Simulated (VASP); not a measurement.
RhO2:

```
Rh O
1.0
     0.00000    2.39676    2.39676
     2.39676    0.00000    2.39676
     2.39676    2.39676    0.00000
Rh O
1 2
Direct
  0.00000 0.00000 0.00000
  0.25000 0.25000 0.25000
  0.75000 0.75000 0.75000
```

The cell comes from a database or a generator and needn't be the stable form of this composition.

```yaml
Program: VASP 6.6.1
Task: relaxation of cell and atoms
Functional: vdW-DF-cx
Potentials_or_basis: VASP PAW PBE potentials, release 64 (Rh_pv, O)
Cutoff: 600 eV
k_mesh: 10 × 10 × 10
Occupations: fermi-dirac, width 0.05 eV
Spin: no spin polarisation
```

At the start: pressure 12.5 GPa; volume 9.18 Å³/atom.

**Question.** Where does the relaxation end?

**Answer.** Over 4 steps the energy falls by 14.3 meV/atom and the volume is 9.56 Å³/atom (+4.1 %); space group Fm-3m (No. 225, to 0.05 Å).

The path:
```tsv
step	energy change (eV)	largest force (eV/Å)	pressure (GPa)	volume (Å³)
1	0.0000	0.0000	12.48	27.54
2	0.0446	0.0000	-14.65	30.48
3	-0.0428	0.0000	-0.19	28.70
4	-0.0428	0.0000	0.04	28.68
```

Final structure:
```
Rh O
1.0
     0.00000    2.42937    2.42937
     2.42937    0.00000    2.42937
     2.42937    2.42937    0.00000
Rh O
1 2
Direct
  0.00000 0.00000 0.00000
  0.25000 0.25000 0.25000
  0.75000 0.75000 0.75000
```

Caveat: the PAW data sets were made with another functional, which shifts forces and pressure a little; an odd number of electrons without spin polarisation forces a metal; a magnetic or distorted state may lie lower.

Run time: the vdW-DF-cx cell relaxation behind this (3 atoms in its input) took 2.2 min of wall time on one MPI rank of Intel Xeon 6975P-C (Granite Rapids). Launch command: `mpirun -np 1 vasp_std > vasp.out`. The host was shared, so the time is rough.
